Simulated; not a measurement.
## Hf started on a Ba site in cubic perovskite BaZrO3, 40 atoms, charge +1

Level of theory: DFT, PBEsol, PAW, plane waves.

Command:

```sh
dft run in.yaml --threads 8 --pin off --max-ram 118750MiB --runs-dir r --events-out ev --progress --plain --backend cuda --devices 0, --max-vram 170GiB
```

The input less its lattice and atoms (starting moments on atoms near the defect: 1 μB in all):

```yaml
crystal:
  symmetry: { detect: false }
kpoints:
  mp_grid: { grid: [1, 1, 1], shift: [0.25, 0.25, 0.25] }
hamiltonian:
  xc: pbesol
total_charge: 1
magnetization:
  spin_polarized: true
scf:
  occupations: { method: fermi_dirac, width: 0.01 }
relax:
  f_tol: 0.03
  max_steps: 80
  escape_saddle: false
  adjacent_minimum: "off"
output:
  forces: true
  eigenvalues: true
  populations: true
  charged_corrections: { epsilon: 40 }
```

Start:

```
Ba Hf Zr O
1.0
     8.36196    0.00000    0.00000
     0.00000    8.36196    0.00000
     0.00000    0.00000    8.36196
Ba Hf Zr O
7 1 8 24
Direct
  0.00182 0.99900 0.99786
  0.00142 0.99611 0.50181
  0.00019 0.49808 0.00417
  0.99903 0.50272 0.50288
  0.49565 0.00072 0.00476
  0.49654 0.99988 0.50110
  0.50324 0.49965 0.99801
  0.49542 0.49923 0.50131
  0.25061 0.24877 0.25239
  0.25201 0.24994 0.75189
  0.25142 0.75345 0.25249
  0.25150 0.74913 0.74804
  0.75072 0.24925 0.25123
  0.74914 0.25277 0.74946
  0.75184 0.75031 0.25257
  0.75015 0.74799 0.75240
  0.25504 0.24615 0.00338
  0.25378 0.25059 0.49625
  0.25124 0.74998 0.99640
  0.25113 0.75196 0.50053
  0.75212 0.25148 0.99840
  0.75220 0.25079 0.50094
  0.74914 0.74909 0.00000
  0.75163 0.74676 0.50342
  0.00053 0.25043 0.25057
  0.00345 0.24834 0.75146
  0.00399 0.74799 0.25528
  0.99520 0.75099 0.74999
  0.49790 0.24987 0.24897
  0.49776 0.25527 0.74920
  0.49695 0.75065 0.25034
  0.49606 0.75253 0.75150
  0.24844 0.00301 0.25026
  0.24692 0.00276 0.75239
  0.25394 0.50055 0.25082
  0.25599 0.49908 0.75362
  0.75458 0.00242 0.25090
  0.75584 0.00168 0.75227
  0.74493 0.50046 0.25158
  0.74993 0.50294 0.75300
```

Steps:

| step | energy less the first (eV) | largest force component (eV/Å) |
| --- | --- | --- |
| start | 0.000 | 1.050 |
| 1 | -0.568 | 1.881 |
| 2 | -1.324 | 1.330 |
| 3 | -1.990 | 1.398 |
| 4 | -2.703 | 1.325 |
| 5 | -3.386 | 0.748 |
| 6 | -3.815 | 0.897 |
| 7 | -4.049 | 0.433 |
| 8 | -4.132 | 0.262 |
| 9 | -4.178 | 0.074 |
| 10 | -4.182 | 0.038 |
| 11 | -4.183 | 0.039 |
| 12 | -4.184 | 0.051 |
| 13 | -4.184 | 0.019 |

A structure on the way, about -1.32 eV from the start:

```
Ba Hf Zr O
1.0
     8.36196    0.00000    0.00000
     0.00000    8.36196    0.00000
     0.00000    0.00000    8.36196
Ba Hf Zr O
7 1 8 24
Direct
  0.00008 0.00203 0.99894
  0.99790 0.00053 0.50482
  0.00000 0.50152 0.99841
  0.99709 0.50201 0.50090
  0.50212 0.99898 0.99900
  0.50387 0.99741 0.50288
  0.50103 0.50208 0.00565
  0.45850 0.48259 0.48344
  0.25305 0.25068 0.25364
  0.25311 0.25099 0.75159
  0.25197 0.75098 0.25347
  0.25536 0.74832 0.75083
  0.75130 0.25119 0.25352
  0.74964 0.25068 0.75175
  0.74953 0.74920 0.25207
  0.75297 0.74700 0.75057
  0.25512 0.25420 0.00189
  0.27098 0.26921 0.50071
  0.25187 0.74705 0.00081
  0.26545 0.73619 0.50162
  0.74899 0.25258 0.00207
  0.73840 0.26058 0.50261
  0.74888 0.74853 0.00118
  0.73586 0.73838 0.50011
  0.00127 0.25965 0.25512
  0.00254 0.25524 0.74686
  0.00053 0.74350 0.25476
  0.00155 0.74632 0.74667
  0.50186 0.26461 0.26679
  0.50114 0.26172 0.73700
  0.49957 0.74283 0.25957
  0.50146 0.74015 0.73880
  0.25336 0.00123 0.25557
  0.25441 0.00128 0.74689
  0.27363 0.50111 0.26774
  0.26616 0.49992 0.73693
  0.74838 0.00121 0.25565
  0.74884 0.00047 0.74790
  0.73281 0.50105 0.26276
  0.73886 0.49949 0.74236
```

End:

```
Ba Hf Zr O
1.0
     8.36196    0.00000    0.00000
     0.00000    8.36196    0.00000
     0.00000    0.00000    8.36196
Ba Hf Zr O
7 1 8 24
Direct
  0.98151 0.99886 0.99958
  0.98510 0.00024 0.50005
  0.98511 0.49935 0.00104
  0.96716 0.50023 0.50087
  0.51776 0.99981 0.00049
  0.50580 0.99928 0.50062
  0.50585 0.49989 0.00004
  0.37645 0.50025 0.50114
  0.24868 0.24413 0.24491
  0.24832 0.24417 0.75682
  0.24834 0.75607 0.24492
  0.24801 0.75606 0.75681
  0.74476 0.25173 0.25247
  0.74456 0.25184 0.74847
  0.74455 0.74776 0.25257
  0.74415 0.74745 0.74821
  0.24187 0.26429 0.00132
  0.28747 0.27199 0.50162
  0.24441 0.73646 0.00114
  0.28219 0.72800 0.50115
  0.76660 0.24515 0.00122
  0.75434 0.23581 0.50106
  0.76268 0.75549 0.00123
  0.75668 0.76475 0.50115
  0.00708 0.26400 0.26469
  0.00645 0.26015 0.73936
  0.00642 0.73841 0.26103
  0.00579 0.74174 0.74250
  0.50145 0.23274 0.23374
  0.50140 0.23695 0.77082
  0.50137 0.77026 0.23768
  0.50096 0.76578 0.76658
  0.24163 0.00052 0.26523
  0.24446 0.00035 0.73729
  0.28752 0.50083 0.27283
  0.28216 0.50038 0.72885
  0.76671 0.00043 0.24589
  0.76263 0.00046 0.75633
  0.75423 0.50031 0.23659
  0.75679 0.50039 0.76551
```

The calculation finished and met its thresholds.

Time: 16 s of wall time on one NVIDIA GB200 with 8 processor threads, on a host shared with other runs; peak host memory 1.9 GiB.

Question: How much energy did the relaxation gain, and which atom moved most?

Answer: 4.18 eV in 13 steps, from a start with small random displacements (the gain also holds any tilting of the ideal host); atom 8 (Hf) moved 0.99 Å, the median atom 0.13 Å (drift of the whole cell removed).

The moment started at 1 μB and ended at 1.0 μB; no other spin state is shown. The one k point has no symmetry partners, which can distort the end along one axis.
